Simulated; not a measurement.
All numbers below come from DFT PBE, scalar-relativistic, plane waves, PAW. Cutoff 420 eV, Γ-centred meshes of about 0.25 Å⁻¹ or finer for metals and 0.3 Å⁻¹ for insulators (2π included), Gaussian smearing. No spin polarisation.

These relaxed cells of Be₃CdS₄ both derive from the wurtzite structure, more or less distorted, and differ in how Be and Cd are arranged on its sites.

Cell 1.

Space group P3m1 (No. 156). a = 3.587 Å, b = 3.587 Å, c = 12.183 Å, α = 90.00°, β = 90.00°, γ = 120.00°
| atom | site | symmetry | x | y | z |
| --- | --- | --- | --- | --- | --- |
| Be | 1a | 3m. | 0.0000 | 0.0000 | 0.7480 |
| Be | 1b | 3m. | 0.3333 | 0.6667 | 0.9776 |
| Be | 1b | 3m. | 0.3333 | 0.6667 | 0.5200 |
| Cd | 1a | 3m. | 0.0000 | 0.0000 | 0.2394 |
| S | 1a | 3m. | 0.0000 | 0.0000 | 0.0334 |
| S | 1a | 3m. | 0.0000 | 0.0000 | 0.5755 |
| S | 1b | 3m. | 0.3333 | 0.6667 | 0.3492 |
| S | 1b | 3m. | 0.3333 | 0.6667 | 0.8049 |

Cell 2.

Space group Pmn2_1 (No. 31). a = 7.262 Å, b = 6.250 Å, c = 5.945 Å, α = 90.00°, β = 90.00°, γ = 90.00°
```csv
atom,site,symmetry,x,y,z
Be,2a,m..,0.5000,0.8152,0.9995
Be,4b,1,0.7495,0.3393,0.9992
Cd,2a,m..,0.5000,0.1617,0.5044
S,2a,m..,0.5000,0.7836,0.3575
S,4b,1,0.7785,0.3528,0.3567
S,2a,m..,0.5000,0.1540,0.9267
```

Question: Which ordering is lower in energy, and by how much?

Answer: Cell 2 (Pmn2_1) is lower; cell 1 (P3m1) lies 67 meV/atom higher. Cell 2, 16.9 Å³/atom, gap 3.22 eV on its mesh: Be on a site of symmetry m is surrounded by 4 S at 2.10–2.16 Å; Be on a site of symmetry 1 is surrounded by 4 S at 2.11–2.19 Å; around Cd lie 4 S at 2.51–2.52 Å; around S on a site of symmetry m lie 3 Be at 2.14–2.15 Å and 1 Cd at 2.52 Å; 2 more sites not described. Cell 1, 17.0 Å³/atom, gap 1.92 eV on its mesh: Be on its first site is surrounded by 4 S at 2.10–2.18 Å; Be on its second site is surrounded by 4 S at 2.10–2.18 Å; Cd is surrounded by 4 S at 2.47–2.51 Å; S on its first site is surrounded by 3 Be at 2.18 Å and 1 Cd at 2.51 Å; 4 more sites not described.

Kohn–Sham gaps at this level usually fall short of measured ones. With atoms moved at random, cell 2 came back. Cell 1 had no clear such test and can be a saddle point. Other orderings may lie lower.

The preference for cell 2 is probably one of strain from size mismatch, since Be and Cd are isovalent and both cells keep them tetrahedrally coordinated. In cell 2 every S binds three Be and one Cd, so the anions can shift towards the small cation and give Cd its longer bonds with modest angular distortion. Cell 1 gathers Cd into complete layers that must share their in-plane lattice constant with the Be layers. This squeezes the Cd layer laterally: its bonds shorten only slightly, to 2.47–2.51 Å, and most of the misfit goes into bent S–Cd–S angles. The nearly equal volumes show that overall packing density doesn't separate the two.

The smaller gap of cell 1 fits the same picture. Cd–S–Cd links within the layer let Cd 5s states form a broader, lower conduction band, while the distorted surroundings of S may split its 3p states and raise the valence edge. Whether even the better ordering would resist separation into BeS and CdS remains open.

Wall times, where recorded: PBE cell relaxation (2 runs, 8 to 16 atoms), 2.9 to 4 min each on one thread; PBE phonon run, 14 min on 3 threads. They ran on AMD EPYC 7R43 (Zen 3). Launch command of the longest: `dft run input.yaml --threads 3 --pin off --max-ram 7680MiB --backend cpu --events-out ev --progress --plain --runs-dir out`. The times give a sense of scale, and aren't a controlled comparison. The hosts were shared, and the program was a development build.
